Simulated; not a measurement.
Sb2O: competing structures

The calculation used an electronic-structure code, DFT PBE, scalar-relativistic, plane waves, PAW. All cells share a 420 eV cutoff and Γ-centred k meshes spaced at most about 0.3 Å⁻¹ (about 0.25 or finer for metals, 2π included). No spin polarisation.

Energies over the elements count from the elements' standard structures at the same level (O₂ as a molecule), with no fitted energy shifts.

These are static total energies at zero pressure. The comparison covers the computed candidates alone. The k mesh leaves some 4 meV/atom of noise in the energy of each metallic cell. Weakly bound directions are ill-defined at this level, which has no dispersion term (P-4m2, P4_2/mnm, I4/mmm at 19.5 Å³/atom), and this can change margins and order among such cells. Spin–orbit coupling, which can matter for Sb, is left out.

Invented guesses were relaxed alike, and ends that match in structure were merged. ΔE counts from the first row. Coordination counts O atoms around Sb (those within 1.25 times the shortest such distance or 1.15 times the sum of covalent radii, 1.27 where that leaves under three; the shortest distance is added where it exceeds 1.18 times the sum of covalent radii; a slash parts the counts of unlike sites). The ends were matched against large subsets of the Crystallography Open Database and the Materials Project, so a missing match doesn't prove that a structure is unreported.

| # | reached from | type and space group | atoms | Å³/atom | coordination | ΔE (meV/atom) | gap on mesh (eV) | in databases |
| --- | --- | --- | --- | --- | --- | --- | --- | --- |
| 1 | random cell | I4/mmm (No. 139) | 3 | 25.8 | Sb 1 | 0 | 0.00 | no match |
| 2 | a cell proposed by chemical analogy | P4/nmm (No. 129) | 6 | 22.4 | Sb 2 from 3.8 Å/4 | 7 | 0.00 | no match |
| 3 | Ag2S type (P1), changed on relaxing | Cc (No. 9) | 6 | 26.1 | Sb 1 | 14 | 0.00 | no match |
| 4 | random cell | P6_3/mmc (No. 194) | 6 | 31.5 | Sb 1 | 32 | 0.00 | no match |
| 5 | Ta2H type (C222), changed on relaxing | P-4m2 (No. 115) | 3 | 21.1 | Sb 2 | 48 | 0.00 | no match |
| 6 | Zr2N type (P4_2/mnm) | P4_2/mnm (No. 136) | 6 | 22.4 | Sb 1 | 179 | 0.00 | no match |
| 7 | In2Ag type (I4/mcm), changed on relaxing | P4/mmm (No. 123) | 3 | 20.2 | Sb 4 from 2.7 Å | 439 | 0.00 | no match |
| 8 | MnAu2 type (I4/mmm) | I4/mmm (No. 139) | 3 | 19.5 | Sb 4 from 2.7 Å | 471 | 0.00 | no match |
| 9 | FeSi2 type (P4/mmm) | P4/mmm (No. 123) | 3 | 20.8 | Sb 4 from 2.7 Å | 529 | 0.00 | no match |
| 10 | EuTl2 type (P6_3/mmc) | P6_3/mmc (No. 194) | 6 | 21.8 | Sb 3 from 2.8 Å | 544 | 0.00 | no match |
| 11 | In2Pt type (Fm-3m) | anti-fluorite, Fm-3m (No. 225) | 3 | 20.5 | Sb 4 from 2.7 Å | 653 | 0.00 | no match |
| 12 | Li2Pt type (P6/mmm) | P6/mmm (No. 191) | 3 | 20.7 | Sb 6 from 3.2 Å | 838 | 0.00 | no match |

The lowest: Space group I4/mmm (No. 139), tetragonal, a = 4.402 Å, c = 7.990 Å. Sb has 1 O at 1.98 Å; O has 2 Sb at 1.98 Å. Its energy over the elements is −0.39 eV/atom. It lies below the elements, which doesn't yet make it stable against other compounds or structures. An observed structure of this formula, if there is one, may be missing.

```xyz
3
Lattice="-2.2008 2.2008 3.9949 2.2008 -2.2008 3.9949 2.2008 2.2008 -3.9949" Properties=species:S:1:pos:R:3 pbc="T T T"
Sb    0.0000    0.0000    2.0135
Sb    0.0000    0.0000    5.9763
O     0.0000    0.0000    3.9949
```

The second: Space group P4/nmm (No. 129), tetragonal, a = 4.207 Å, c = 7.608 Å. Sb on a site of symmetry 4mm is surrounded by 4 O at 2.35 Å; around Sb on a site of symmetry -4m2 lie 4 Sb at 2.97 Å; O has 4 Sb at 2.35 Å and 4 O at 2.97 Å. Counting O atoms around Sb, the first has Sb 1 and the second has Sb 2 from 3.8 Å/4. The second holds Sb–Sb nets (shortest 2.97 Å); in the first the shortest Sb–Sb distance is 3.11 Å, near bonding range too. Cells relaxed within their symmetry can be saddle points. Some types were kept out of the candidates beforehand, so the set may lack a known form.
